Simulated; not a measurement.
## Relaxing SnP

All numbers below come from DFT PBE, scalar-relativistic, plane waves, PAW. Cutoff 420 eV, Γ-centred k mesh, Gaussian smearing, no spin polarisation in the final step.

The start puts SnP on the NaTl (B32) structure type (Fd-3m, No. 227), with Sn in place of Na, P in place of Tl, at a guessed volume.

```yaml
crystal:
  lattice:
    - [0.00000, 3.75094, 3.75094]
    - [3.75094, 0.00000, 3.75094]
    - [3.75094, 3.75094, 0.00000]
  atoms:
    - { symbol: Sn, position: [0.50000, 0.50000, 0.50000] }
    - { symbol: Sn, position: [0.75000, 0.75000, 0.75000] }
    - { symbol: P, position: [0.00000, 0.00000, 0.00000] }
    - { symbol: P, position: [0.25000, 0.25000, 0.25000] }
```

Cell and atoms relax at zero pressure; the relaxation can't lower the symmetry of the start. After a coarse first stage the cell is made exact in the group found at 0.06 Å.

Energies over the elements count from the elements' standard structures at the same level, with no empirical corrections.

**Question.** What does it relax into?

**Answer.** It keeps Fd-3m (No. 227). The result has the NaTl (B32) structure. Conventional cell: a = 6.964 Å. Around Sn lie 4 P at 3.02 Å, 4 Sn at 3.02 Å and 6 P at 3.48 Å; around P lie 4 P at 3.02 Å, 4 Sn at 3.02 Å and 6 Sn at 3.48 Å.

```cif
data_structure
_symmetry_space_group_name_H-M 'Fd-3m:1'
_symmetry_Int_Tables_number 227
_cell_length_a 6.9641
_cell_length_b 6.9641
_cell_length_c 6.9641
_cell_angle_alpha 90.000
_cell_angle_beta 90.000
_cell_angle_gamma 90.000
_cell_volume 337.76
loop_
_atom_site_label
_atom_site_type_symbol
_atom_site_symmetry_multiplicity
_atom_site_Wyckoff_symbol
_atom_site_fract_x
_atom_site_fract_y
_atom_site_fract_z
_atom_site_occupancy
Sn1 Sn 8 a 0.50000 0.00000 0.50000 1
P1 P 8 b 0.00000 0.00000 0.50000 1
```

**Question.** What are its volume, energy, density and gap?

**Answer.** The volume per atom is 21.11 Å³ and the density is 5.89 g/cm³. The energy over the elements is 0.52 eV/atom and the gap on the 12×12×12 mesh is 0 eV (a metal).

The final run used a 12×12×12 mesh on its 4-atom cell and 0.10 eV smearing. The k mesh leaves about 4 meV/atom of noise in metals. A structure relaxed within its symmetry needn't be a true minimum. The steps took about 30 core-seconds in all.

Cost: 3 runs of about 0.51 core-minutes in all, on Intel Xeon 6975P-C (Granite Rapids) (shared hosts).